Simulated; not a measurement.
input.yaml

```yaml
crystal:
  lattice:
    - [19.5, 0.0, 0.0]
    - [0.0, 9.3, 0.0]
    - [0.0, 0.0, 5.5431412646]
  atoms:
    - { symbol: B, position: [0.7051496219, 0.5, 0.3333333333] }
    - { symbol: B, position: [0.5410299244, 0.5, 0.3333333333] }
    - { symbol: B, position: [0.6230897731, 0.5, 0.8333333333] }
    - { symbol: B, position: [0.3769102269, 0.5, 0.3333333333] }
    - { symbol: B, position: [0.4589700756, 0.5, 0.8333333333] }
    - { symbol: B, position: [0.2948503781, 0.5, 0.8333333333] }
    - { symbol: P, position: [0.6230897731, 0.5, 0.1666666667] }
    - { symbol: P, position: [0.7051496219, 0.5, 0.6666666667] }
    - { symbol: P, position: [0.4589700756, 0.5, 0.1666666667] }
    - { symbol: P, position: [0.5410299244, 0.5, 0.6666666667] }
    - { symbol: P, position: [0.2948503781, 0.5, 0.1666666667] }
    - { symbol: P, position: [0.3769102269, 0.5, 0.6666666667] }
    - { symbol: H, position: [0.7579993773, 0.5, 0.2259934747] }
    - { symbol: H, position: [0.2420006227, 0.5, 0.7259934747] }
    - { symbol: H, position: [0.7682140359, 0.5, 0.7947528846] }
    - { symbol: H, position: [0.2317859641, 0.5, 0.2947528846] }
basis:
  ecutwfc: 420
kpoints:
  mp_grid: { grid: [1, 1, 6] }
hamiltonian:
  xc: pbesol
scf:
  occupations: { method: gaussian, width: 0.05 }
output:
  forces: true
  stress: true
  eigenvalues: true
  populations: true
  write_density: true
  write_potential: true
  elf: true
  volumetric_format: npy
relax:
  adjacent_minimum: "off"
  f_tol: 0.02
  max_steps: 45
  cell: { fix: [a, b, alpha, beta, gamma], stress_tol: 0.03 }
```

Run as
```bash
dft run input.yaml --threads 4 --pin off --max-ram 11264MiB --backend cpu --events-out ev --progress --plain --runs-dir out
```

These are results of an electronic-structure code, DFT PBEsol, scalar-relativistic, plane waves, PAW, not measurements.

Abridged output (iterations and final results):

```
SCF iter   1: F=—  HF=-5417.236295 eV  |F-HF|=—  |Δ(HF+E_count)|=         —  Δρ=2.09e-3  dr2=6.62e-2  ethr=1.77e-3  ⟨swp⟩=8.8  Hψ=1092  notcnv=0  defer=15
SCF iter   2: F=—  HF=-5417.237259 eV  |F-HF|=—  |Δ(HF+E_count)|=   9.64e-4  Δρ=9.62e-4  dr2=1.98e-2  ethr=1.27e-4  ⟨swp⟩=3.8  Hψ=294  notcnv=0  defer=36
SCF iter   3: F=—  HF=-5417.238548 eV  |F-HF|=—  |Δ(HF+E_count)|=   1.29e-3  Δρ=5.17e-4  dr2=6.88e-3  ethr=3.80e-5  ⟨swp⟩=2.2  Hψ=222  notcnv=0  defer=36
SCF iter   4: F=—  HF=-5417.238999 eV  |F-HF|=—  |Δ(HF+E_count)|=   4.51e-4  Δρ=1.21e-4  dr2=2.27e-4  ethr=1.32e-5  ⟨swp⟩=2.0  Hψ=187  notcnv=0  defer=36
SCF iter   5: F=—  HF=-5417.239242 eV  |F-HF|=—  |Δ(HF+E_count)|=   2.43e-4  Δρ=4.98e-5  dr2=2.08e-5  ethr=4.37e-7  ⟨swp⟩=2.5  Hψ=231  notcnv=0  defer=36
SCF iter   6: F=—  HF=-5417.239342 eV  |F-HF|=—  |Δ(HF+E_count)|=   1.01e-4  Δρ=1.56e-5  dr2=3.33e-6  ethr=3.99e-8  ⟨swp⟩=2.0  Hψ=259  notcnv=0  defer=36
SCF iter   7: F=—  HF=-5417.239344 eV  |F-HF|=—  |Δ(HF+E_count)|=   2.00e-6  Δρ=3.89e-6  dr2=2.23e-7  ethr=6.41e-9  ⟨swp⟩=2.0  Hψ=217  notcnv=0  defer=36
SCF iter   8: F=-5417.239345 eV  HF=-5417.239345 eV  |F-HF|=1.98e-7  |Δ(HF+E_count)|=   2.36e-7  Δρ=1.59e-6  dr2=2.62e-8  ethr=1.92e-10  ⟨swp⟩=30.2  Hψ=2166  notcnv=0
SCF 1 converged in 8 iterations: F = -5417.239345 eV  dr2 = 2.62e-8
relax step   1: F+E_penalty+E_count = -5417.23934470 eV  Δ(F+E_penalty+E_count) = +0.000e0 eV  max|allowed force component| = 8.797e-1 eV/Å  Δτ_max = 0.0000 Å  P = -0.153 GPa  Ω = 1005.249 Å³  fix = [a, b, alpha, beta, gamma]  reactions: a -0.296, b +0.012 GPa (8 SCF iters, dr2 threshold 1.00e-7 eV, accepted)
Crystal: 16 atoms, lattice volume = 1008.905 Å³
Basis set: ecut = 420 eV, 19745 PW (Γ), exchange–correlation on 270×128×80 points (8 copies of the dense FFT grid, shifted against one another)
Initial density: handed on by an earlier stage of this run
Initial wavefunctions: those handed on with the density
SCF iter   1: F=—  HF=-5417.339212 eV  |F-HF|=—  |Δ(HF+E_count)|=         —  Δρ=2.74e-3  dr2=4.23e-2  ethr=8.04e-5  ⟨swp⟩=5.2  Hψ=934  notcnv=0
SCF iter   2: F=—  HF=-5417.330959 eV  |F-HF|=—  |Δ(HF+E_count)|=   8.25e-3  Δρ=1.28e-3  dr2=9.52e-3  ethr=8.04e-5  ⟨swp⟩=3.5  Hψ=267  notcnv=0
SCF iter   3: F=—  HF=-5417.331704 eV  |F-HF|=—  |Δ(HF+E_count)|=   7.44e-4  Δρ=4.45e-4  dr2=1.17e-2  ethr=1.83e-5  ⟨swp⟩=4.0  Hψ=349  notcnv=0
SCF iter   4: F=—  HF=-5417.329535 eV  |F-HF|=—  |Δ(HF+E_count)|=   2.17e-3  Δρ=9.46e-5  dr2=7.94e-5  ethr=1.83e-5  ⟨swp⟩=2.0  Hψ=211  notcnv=0
SCF iter   5: F=—  HF=-5417.329609 eV  |F-HF|=—  |Δ(HF+E_count)|=   7.41e-5  Δρ=2.81e-5  dr2=8.34e-6  ethr=1.53e-7  ⟨swp⟩=2.2  Hψ=293  notcnv=0
SCF iter   6: F=-5417.329612 eV  HF=-5417.329612 eV  |F-HF|=1.14e-7  |Δ(HF+E_count)|=   2.23e-6  Δρ=5.82e-6  dr2=3.89e-7  ethr=3.08e-9  ⟨swp⟩=22.2  Hψ=1807  notcnv=0
SCF 2 converged in 6 iterations: F = -5417.329612 eV  dr2 = 3.89e-7
relax step   2: F+E_penalty+E_count = -5417.32961168 eV  Δ(F+E_penalty+E_count) = -9.027e-2 eV  max|allowed force component| = 3.444e-1 eV/Å  Δτ_max = 0.0699 Å  P = -0.076 GPa  Ω = 1008.905 Å³  energy of the carried Pulay correction = -5.545e-4 eV  fix = [a, b, alpha, beta, gamma]  reactions: a -0.067, b +0.011 GPa (6 SCF iters, dr2 threshold 1.60e-6 eV, accepted)
Crystal: 16 atoms, lattice volume = 1008.698 Å³
Basis set: ecut = 420 eV, 19737 PW (Γ), exchange–correlation on 270×128×80 points (8 copies of the dense FFT grid, shifted against one another)
SCF iter   1: F=—  HF=-5417.344074 eV  |F-HF|=—  |Δ(HF+E_count)|=         —  Δρ=1.15e-3  dr2=1.08e-2  ethr=1.91e-5  ⟨swp⟩=4.5  Hψ=758  notcnv=0
SCF iter   2: F=—  HF=-5417.341542 eV  |F-HF|=—  |Δ(HF+E_count)|=   2.53e-3  Δρ=4.80e-4  dr2=1.85e-3  ethr=1.91e-5  ⟨swp⟩=2.5  Hψ=268  notcnv=0
SCF iter   3: F=—  HF=-5417.341343 eV  |F-HF|=—  |Δ(HF+E_count)|=   1.99e-4  Δρ=2.23e-4  dr2=8.31e-4  ethr=3.55e-6  ⟨swp⟩=2.5  Hψ=239  notcnv=0
SCF iter   4: F=—  HF=-5417.341286 eV  |F-HF|=—  |Δ(HF+E_count)|=   5.72e-5  Δρ=7.13e-5  dr2=7.83e-5  ethr=1.60e-6  ⟨swp⟩=2.2  Hψ=213  notcnv=0
SCF iter   5: F=—  HF=-5417.341278 eV  |F-HF|=—  |Δ(HF+E_count)|=   7.97e-6  Δρ=1.93e-5  dr2=3.01e-6  ethr=1.51e-7  ⟨swp⟩=2.0  Hψ=222  notcnv=0
SCF iter   6: F=-5417.341279 eV  HF=-5417.341279 eV  |F-HF|=4.14e-8  |Δ(HF+E_count)|=   6.41e-7  Δρ=6.48e-6  dr2=5.11e-7  ethr=3.08e-9  ⟨swp⟩=23.0  Hψ=1771  notcnv=0
SCF 3 converged in 6 iterations: F = -5417.341279 eV  dr2 = 5.11e-7
relax step   3: F+E_penalty+E_count = -5417.34127873 eV  Δ(F+E_penalty+E_count) = -1.167e-2 eV  max|allowed force component| = 2.770e-2 eV/Å  Δτ_max = 0.0236 Å  P = -0.002 GPa  Ω = 1008.698 Å³  energy of the carried Pulay correction = -5.231e-4 eV  fix = [a, b, alpha, beta, gamma]  reactions: a -0.012, b +0.011 GPa (6 SCF iters, dr2 threshold 1.60e-6 eV, accepted)
Crystal: 16 atoms, lattice volume = 1008.629 Å³
SCF iter   1: F=—  HF=-5417.341467 eV  |F-HF|=—  |Δ(HF+E_count)|=         —  Δρ=1.53e-4  dr2=1.66e-4  ethr=3.09e-7  ⟨swp⟩=3.0  Hψ=663  notcnv=0
SCF iter   2: F=—  HF=-5417.341430 eV  |F-HF|=—  |Δ(HF+E_count)|=   3.65e-5  Δρ=6.58e-5  dr2=2.19e-5  ethr=3.09e-7  ⟨swp⟩=3.0  Hψ=289  notcnv=0
SCF iter   3: F=—  HF=-5417.341490 eV  |F-HF|=—  |Δ(HF+E_count)|=   5.98e-5  Δρ=2.22e-5  dr2=3.71e-6  ethr=4.21e-8  ⟨swp⟩=2.2  Hψ=276  notcnv=0
SCF iter   4: F=—  HF=-5417.341490 eV  |F-HF|=—  |Δ(HF+E_count)|=   3.72e-7  Δρ=4.47e-6  dr2=3.60e-7  ethr=7.13e-9  ⟨swp⟩=2.0  Hψ=235  notcnv=0
SCF iter   5: F=—  HF=-5417.341490 eV  |F-HF|=—  |Δ(HF+E_count)|=   3.00e-8  Δρ=1.42e-6  dr2=5.12e-8  ethr=9.22e-11  ⟨swp⟩=19.5  Hψ=1578  notcnv=0
SCF iter   6: F=-5417.341490 eV  HF=-5417.341490 eV  |F-HF|=3.30e-9  |Δ(HF+E_count)|=   2.77e-9  Δρ=6.35e-7  dr2=8.01e-9  ethr=9.22e-11  ⟨swp⟩=10.8  Hψ=1032  notcnv=0
SCF 4 converged in 6 iterations: F = -5417.341490 eV  dr2 = 8.01e-9
relax step   4: F+E_penalty+E_count = -5417.34148954 eV  Δ(F+E_penalty+E_count) = -2.108e-4 eV  max|allowed force component| = 7.659e-3 eV/Å  Δτ_max = 0.0030 Å  P = +0.005 GPa  Ω = 1008.629 Å³  energy of the carried Pulay correction = -5.126e-4 eV  fix = [a, b, alpha, beta, gamma]  reactions: a +0.002, b +0.011 GPa (6 SCF iters, dr2 threshold 4.79e-8 eV, accepted)
Initial wavefunctions: pseudopotential atomic-orbital guess (no wavefunctions were taken with the density)
SCF iter   1: F=—  HF=-5417.341388 eV  |F-HF|=—  |Δ(HF+E_count)|=         —  Δρ=1.43e-5  dr2=6.89e-8  ethr=8.23e-7  ⟨swp⟩=7.0  Hψ=1616  notcnv=0
SCF iter   2: F=—  HF=-5417.341820 eV  |F-HF|=—  |Δ(HF+E_count)|=   4.33e-4  Δρ=7.20e-6  dr2=2.17e-8  ethr=1.33e-10  ⟨swp⟩=3.8  Hψ=397  notcnv=0
SCF iter   3: F=—  HF=-5417.341971 eV  |F-HF|=—  |Δ(HF+E_count)|=   1.51e-4  Δρ=2.73e-6  dr2=7.84e-9  ethr=4.18e-11  ⟨swp⟩=4.0  Hψ=347  notcnv=0
SCF iter   4: F=—  HF=-5417.342015 eV  |F-HF|=—  |Δ(HF+E_count)|=   4.39e-5  Δρ=2.69e-7  dr2=2.36e-9  ethr=1.51e-11  ⟨swp⟩=3.5  Hψ=309  notcnv=0
SCF iter   5: F=—  HF=-5417.342016 eV  |F-HF|=—  |Δ(HF+E_count)|=   6.57e-7  Δρ=8.86e-8  dr2=1.26e-10  ethr=4.53e-12  ⟨swp⟩=2.0  Hψ=215  notcnv=0
SCF iter   6: F=-5417.342016 eV  HF=-5417.342016 eV  |F-HF|=1.68e-9  |Δ(HF+E_count)|=   8.51e-8  Δρ=2.80e-8  dr2=1.91e-11  ethr=1.00e-12  ⟨swp⟩=23.5  Hψ=1507  notcnv=0
SCF 5 converged in 6 iterations: F = -5417.342016 eV  dr2 = 1.91e-11
WARN: The output density's exchange-correlation potential varies sharply where the density is thin. Do not read a vacuum level from v_tot or v_xc, or from such a field of the output density. On a cell that repeats whose density bears no net charge and no dipole along the vacuum's axis use v_es (v_loc + v_h of the components); under efield.dipole_correction with no amplitude use v_es + v_field, which holds any external_charges[].barrier, or the levels of the report's work_function block, which leave it out; under a non-zero efield.amplitude the vacuum is tilted and has no level; on a cell that repeats and bears such a dipole with no correction it is tilted too, and efield.dipole_correction wi ...
SCF converged after 6 iterations
Free energy (F): -5417.342016 eV
Harris-Foulkes:  -5417.342016 eV  (|F-HF|=1.68e-9)
Internal energy: -5417.342016 eV  (E = F + TS)
E sigma→0 (E₀):  -5417.342016 eV
Fermi energy:    -2.441104 eV
--- Per-component energies (eV) ---
  E_band       = -458.853578
  E_kinetic    = 763.020275
  E_local      = -7506.043473  (includes V_loc(G=0)·N_el)
  E_nonlocal   = 284.405301
  E_hartree    = 3347.274691
  E_xc         = -586.725949
  E_vxc        = -629.237651  (∫ρ·V_xc dr)
  E_paw        = -3780.793470  (= ΣΔE_a)
  E_vpaw       = -65.542850  (= ΣTr[D̂ρ^β])
  E_aug_tail   = -0.004895  (compensation charges beyond the density's cutoff)
  E_ewald      = 2061.160663
  E_core_change = 0.364842  (= ΣΔE_core)
  E_smearing   =  0.000000  (= −TS)
--- Forces (eV/Å), atoms counted from 1 ---
  atom   1  B      0.00057124     0.00000000    -0.00775129
  atom   2  B      0.00706244     0.00000000    -0.00047708
  atom   3  B     -0.00640019     0.00000000    -0.00238646
  atom   4  B      0.00640019     0.00000000    -0.00238646
  atom   5  B     -0.00706244     0.00000000    -0.00047708
  atom   6  B     -0.00057124     0.00000000    -0.00775129
  atom   7  P      0.00098183     0.00000000    -0.00013387
  atom   8  P      0.00183275     0.00000000     0.00156209
  atom   9  P      0.00240732     0.00000000     0.00267805
  atom  10  P     -0.00240732     0.00000000     0.00267805
  atom  11  P     -0.00183275     0.00000000     0.00156209
  atom  12  P     -0.00098183     0.00000000    -0.00013387
  atom  13  H      0.00122828     0.00000000     0.00360642
  atom  14  H     -0.00122828     0.00000000     0.00360642
  atom  15  H      0.00024025     0.00000000     0.00290194
  atom  16  H     -0.00024025     0.00000000     0.00290194
--- Stress (GPa, compression-positive) ---
        0.002552       0.000000       0.000000
        0.000000       0.009849       0.000000
        0.000000       0.000000       0.004898
  P = ⅓ Tr σ = 0.0058 GPa (0.058 kbar)
--- Band table (eV) ---
  k-point 0: bands = ["-16.3557", "-15.7269", "-14.7424", "-13.7366", "-13.5408", "-13.2847", "-11.0615", "-10.8639", "-10.5041", "-9.7019", "-9.0148", "-8.8513", "-8.4866", "-7.7295", "-7.4092", "-7.1078", "-6.7997", "-6.3528", "-6.0592", "-6.0246", "-5.0513", "-4.9307", "-4.8873", "-3.6823", "-3.5190", "-3.0067", "-1.8755", "-1.4933", "-1.2145", "0.4663", "0.5275", "0.9307", "1.0164", "1.4098", "1.6601", "1.6941", "1.8105", "2.0492", "2.4479", "2.5132", "2.5500", "2.5979"]
  k-point 1: bands = ["-16.2522", "-15.6323", "-14.6784", "-14.0379", "-13.6908", "-13.5839", "-10.7443", "-10.6661", "-10.4873", "-9.8680", "-8.8388", "-8.8325", "-8.1257", "-7.8339", "-7.2497", "-6.9135", "-6.6857", "-6.4991", "-5.9832", "-5.9510", "-5.2201", "-5.1945", "-4.8042", "-4.1954", "-3.5961", "-3.5649", "-1.3052", "-1.2695", "-0.8181", "0.2489", "0.4982", "0.8982", "1.0794", "1.1021", "1.4396", "1.5638", "1.9057", "2.0018", "2.1873", "2.3222", "2.4993", "2.6872"]
  k-point 2: bands = ["-15.9459", "-15.3654", "-14.7382", "-14.5573", "-14.1112", "-13.8544", "-10.9555", "-10.5248", "-10.0879", "-9.4001", "-9.1212", "-8.1426", "-7.8012", "-7.3563", "-7.2178", "-6.6468", "-6.4245", "-6.3469", "-6.2195", "-6.0270", "-5.6335", "-5.5825", "-5.0361", "-4.5993", "-4.3389", "-3.8340", "-1.2297", "-0.5748", "-0.1843", "0.3622", "0.4377", "0.5506", "0.9512", "0.9871", "1.4200", "1.4616", "1.5925", "1.9456", "1.9497", "2.4462", "2.6108", "2.8204"]
  k-point 3: bands = ["-15.4612", "-15.4612", "-14.8681", "-14.8681", "-14.0961", "-14.0961", "-10.8518", "-10.8518", "-9.6778", "-9.6778", "-8.2756", "-8.2756", "-7.2786", "-7.2786", "-6.8380", "-6.8380", "-6.5208", "-6.5208", "-6.1168", "-6.1168", "-5.7961", "-5.7961", "-5.0961", "-5.0961", "-4.1896", "-4.1896", "-0.9286", "-0.9286", "0.3031", "0.3031", "0.5123", "0.5123", "0.8927", "0.8927", "1.7155", "1.7155", "1.8393", "1.8393", "2.0976", "2.0976", "2.4826", "2.4826"]
--- Relaxed structure (4 steps of the walk, 4 accepted, 1 SCFs on fresh bases) ---
  F+E_penalty+E_count = -5417.34201597 eV   max|allowed force component| = 7.751e-3 eV/Å   (the final SCF, on the basis selected at the relaxed cell)
  cell:  # Å, volume = 1008.6287 Å³
    - [19.5, 0.0, 0.0]
    - [0.0, 9.3, 0.0]
    - [0.0, 0.0, 5.56177942]
  atoms:
    - { symbol: B, position: [0.70564785, 0.5, 0.33328169] }
    - { symbol: B, position: [0.54134181, 0.5, 0.33567701] }
    - { symbol: B, position: [0.62261080, 0.5, 0.83641800] }
    - { symbol: B, position: [0.37738919, 0.5, 0.33641800] }
    - { symbol: B, position: [0.45865818, 0.5, 0.83567701] }
    - { symbol: B, position: [0.29435214, 0.5, 0.83328169] }
    - { symbol: P, position: [0.62343722, 0.5, 0.17063332] }
    - { symbol: P, position: [0.70174311, 0.5, 0.65839722] }
    - { symbol: P, position: [0.45907844, 0.5, 0.16847520] }
    - { symbol: P, position: [0.54092155, 0.5, 0.66847520] }
    - { symbol: P, position: [0.29825688, 0.5, 0.15839722] }
    - { symbol: P, position: [0.37656277, 0.5, 0.67063332] }
    - { symbol: H, position: [0.75959574, 0.5, 0.22956234] }
    - { symbol: H, position: [0.24040425, 0.5, 0.72956234] }
    - { symbol: H, position: [0.76401150, 0.5, 0.78830155] }
    - { symbol: H, position: [0.23598849, 0.5, 0.28830155] }
--- Löwdin populations: 16 sites ---
  site symbol q [e]
     0      B      3.4956
     1      B      3.5748
     2      B      3.5735
     3      B      3.5735
     4      B      3.5748
     5      B      3.4956
     6      P      4.3465
     7      P      4.4600
     8      P      4.3284
     9      P      4.3284
    10      P      4.4600
    11      P      4.3465
    12      H      0.9014
    13      H      0.9014
    14      H      0.9444
    15      H      0.9444
  spilling = 0.014436 (of n_electrons = 52.000000)
```

The relaxation met its thresholds.

The run took 32 s on 4 threads of Arm Neoverse V2, on a shared host, peak memory 1.2 GiB.